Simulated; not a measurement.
The calculation used DFT PBE, scalar-relativistic, plane waves, PAW. Cutoff 420 eV, Γ-centred meshes of about 0.25 Å⁻¹ or finer for metals and 0.3 Å⁻¹ for insulators (2π included), Gaussian smearing. No spin polarisation.

Relaxed forms of KH2Cl3:

Cell 1.

```
K H Cl
1.0
     2.93175    1.69264    5.17140
    -2.93175    1.69264    5.17140
     0.00000   -3.38529    5.17140
K H Cl
1 2 3
Cartesian
  0.0000 0.0000 0.0000
  0.0000 0.0000 5.9444
  0.0000 0.0000 9.5698
  0.0000 0.0000 4.5520
  0.0000 0.0000 10.9622
  0.0000 0.0000 7.7571
```

Cell 2.

```
K H Cl
1.0
     4.97771    0.00000    0.00000
    -2.13951    4.83924    0.00000
    -1.49221   -1.62721    7.54828
K H Cl
1 2 3
Direct
  0.41610 0.04658 0.44368
  0.24476 0.32029 0.83045
  0.56081 0.40561 0.16239
  0.41168 0.15781 0.01872
  0.14413 0.41235 0.69021
  0.72253 0.65736 0.35455
```

Cell 3.

```
K H Cl
1.0
    -2.35751    5.22461    3.12273
     2.35751   -5.22461    3.12273
     2.35751    5.22461   -3.12273
K H Cl
1 2 3
Direct
  0.54814 0.04814 0.50000
  0.21893 0.10479 0.11414
  0.99065 0.10479 0.88586
  0.47746 0.29058 0.18688
  0.10370 0.29058 0.81312
  0.87912 0.87912 0.00000
```

Cell 4.

```
K H Cl
1.0
    -2.54031    2.54031    6.43736
     2.54031   -2.54031    6.43736
     2.54031    2.54031   -6.43736
K H Cl
1 2 3
Direct
  0.00000 0.00000 0.00000
  0.34274 0.34274 0.00000
  0.65726 0.65726 0.00000
  0.23871 0.23871 0.00000
  0.76130 0.76130 0.00000
  0.50000 0.50000 0.00000
```

Problem. Order them by Kohn–Sham gap, widest first, and say which is lowest in energy.

Solution. Gaps on the mesh: 5.55 eV for cell 3, 5.35 eV for cell 2, 4.80 eV for cell 1, 4.48 eV for cell 4. Lowest in energy is cell 3; cell 2 lies 27 meV/atom higher, cell 1 lies 74 meV/atom higher and cell 4 lies 99 meV/atom higher. The lowest form also has the widest gap. Counting Cl atoms around H and K (those within 1.25 times the shortest such distance or 1.15 times the sum of covalent radii, 1.27 where that leaves under three; a plus sign parts nearer from farther groups; a slash parts the counts of unlike sites): cell 1 (R-3m, 25.7 Å³/atom) has K 6+6, H 1; cell 2 (P1, 30.3 Å³/atom) has K 6, H 1/1+1; cell 3 (Imm2, 25.6 Å³/atom) has K 2+6, H 1; cell 4 (I4/mmm, 27.7 Å³/atom) has K 2+4, H 1.

Gaps are read on each cell's k mesh and can be smaller between its points; Kohn–Sham gaps at this level usually fall short of measured ones. Weakly bound directions are ill-defined at this level, which has no dispersion term (R-3m, P1, I4/mmm), and this can change margins and order among such cells. With hydrogen, zero-point motion can shift such differences by 10 meV/atom or more. With atoms moved at random, cell 2 and cell 3 came back. Cell 1 and cell 4 had no clear such test and can be saddle points. Some candidate types were left out of the draw beforehand, so a known form may be missing.

Wall-clock times, where recorded: PBE cell relaxation (4 runs, 6 atoms), 22 s to 3.1 min each on one thread; PBE phonon run, 11 min on 3 threads. They ran on Intel Xeon Platinum 8488C (Sapphire Rapids). Launch command of the longest: `dft run input.yaml --threads 3 --pin off --max-ram 7680MiB --backend cpu --events-out ev --progress --plain --runs-dir out`. This isn't a like-for-like benchmark. The hosts were shared with other jobs. The program was a development build.
